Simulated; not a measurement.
The elements of this relaxed trial crystal are hidden behind letters.

```
lattice vectors (Å)
   2.9949    1.7291    2.9618
  -2.9949    1.7291    2.9618
   0.0000   -3.4583    2.9618
fractional positions
X 0.6419 0.6419 0.6419
X 0.3581 0.3581 0.3581
Z 0.0000 0.0000 0.0000
Q 0.0000 0.0000 0.5000
Q 0.0000 0.5000 0.0000
Q 0.5000 0.0000 0.0000
```

Theory: DFT PBE, scalar-relativistic, plane waves, PAW. Settings of the last relaxation (6-atom cell): 420 eV, 12×12×12 k points, Gaussian smearing of 0.10 eV, no spin polarisation.

```
Space group                                 : R-3m (No. 166)
Conventional cell                           : a = 5.990 Å, c = 8.885 Å
Volume per atom                             : 15.34 Å³
Density                                     : 4.42 g/cm³
Energy over the elements                    : −1.10 eV/atom
Gap on the 12×12×12 mesh of the 6-atom cell : 0 eV (a metal)
```

Energies are uncorrected and count from the elements' standard states at the same level.

Problem. X is an s-block element of period 4, Z is a p-block element of period 5 and Q is a p-block element of period 2. Which elements are they?

Solution. X = K, Z = Sn, Q = O, so the formula is K2SnO3. Density times volume gives a mean mass of 4.42 × 15.34/1.6605 = 40.8 u per atom, and this set has 40.8 u. Among the elements that the hints allow, noble gases aside, only these give it. K has 3 O at 2.43 Å, 1 K at 2.52 Å, 1 Sn at 3.18 Å, 6 O at 3.25 Å and 3 Sn at 3.47 Å; Sn has 6 O at 2.28 Å, 2 K at 3.18 Å and 6 K at 3.47 Å; O is surrounded by 2 Sn at 2.28 Å and 2 K at 2.43 Å.

Symmetry constrained the relaxation, so the result can be a saddle point. Another cell of K2SnO3 relaxed alike, in P6_3/mmc, lies 153 meV/atom lower, so this cell isn't the stable form at this level.

Wall time of the runs, where recorded: PBE single point (6 atoms), 6.9 s; PBE cell relaxation (3 runs, 6 to 12 atoms), 1.7 to 3 min each. They ran on one thread of Intel Xeon at 2.7 GHz. Launch command: `dft run input.yaml --threads 1 --pin off --max-ram 2560MiB --backend cpu --events-out ev --progress --plain --runs-dir out`. This isn't a like-for-like benchmark. The hosts were shared, so the times are rough. The program was a development build.
